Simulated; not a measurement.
Theory: DFT PBE, scalar-relativistic, plane waves, PAW. Settings: cutoff 420 eV, Γ-centred meshes spaced at most about 0.3 Å⁻¹ (2π included), Gaussian smearing. No spin polarisation in the final relaxations.

Temperature and zero-point effects are left out.

Two relaxed structures of SnGe2Se3:

A.

```xyz
12
Lattice="8.5632 0.0000 0.0000 0.0000 4.1391 0.0000 -0.3304 0.0000 8.6290" Properties=species:S:1:pos:R:3 pbc="T T T"
Sn    7.9378    1.0348    6.8656
Sn    0.2950    3.1043    1.7634
Ge    5.4791    1.0348    1.3457
Ge    2.5621    1.0348    4.1042
Ge    2.7538    3.1043    7.2833
Ge    5.6707    3.1043    4.5248
Se    7.1757    1.0348    3.2163
Se    1.7238    1.0348    0.1019
Se    4.2740    1.0348    5.9498
Se    1.0572    3.1043    5.4127
Se    3.9588    3.1043    2.6792
Se    6.5090    3.1043    8.5272
```

B.

```xyz
12
Lattice="2.0593 -5.9387 0.0000 2.0593 5.9387 0.0000 0.0000 0.0000 12.4442" Properties=species:S:1:pos:R:3 pbc="T T T"
Sn    2.0593    1.3957    3.1111
Sn    2.0593   -1.3957    9.3332
Ge    2.0593    1.8039    7.3280
Ge    2.0593    1.8039   11.3384
Ge    2.0593   -1.8039    5.1162
Ge    2.0593   -1.8039    1.1059
Se    2.0593    4.1506    3.1111
Se    2.0593    4.3145    7.1378
Se    2.0593    4.3145   11.5285
Se    2.0593   -4.3145    5.3064
Se    2.0593   -4.1506    9.3332
Se    2.0593   -4.3145    0.9157
```

Question: Which would you expect to be lower, and how large is the difference?

Answer: They are level within the accuracy (under 1 meV/atom apart). A has space group P2_1/m (No. 11), 25.5 Å³/atom and a gap of 0.51 eV on its mesh; B has space group Cmcm (No. 63), 25.4 Å³/atom and a gap of 0.33 eV. Counting Se atoms around Ge and Sn (those within 1.25 times the shortest such distance or 1.15 times the sum of covalent radii; a plus sign parts nearer from farther groups), A and B both have Sn 1+4, Ge 1+4. Both come from invented guesses.

Weakly bound directions are ill-defined at this level, which has no dispersion term (P2_1/m, Cmcm), and this can change margins and order among such cells. Kohn–Sham gaps at this level usually fall short of measured ones. Cells relaxed within their symmetry can be saddle points.

Of two of the runs behind this (PBE cell relaxation; inputs of 12 atoms), the shorter took 2.7 min of wall time and the longer 9.8 min, on one thread of AMD EPYC 7R43 (Zen 3). Launch command: `dft run input.yaml --threads 1 --pin off --max-ram 2560MiB --backend cpu --events-out ev --progress --plain --runs-dir out`. The hosts were shared, so the times are rough. The program was a development build.
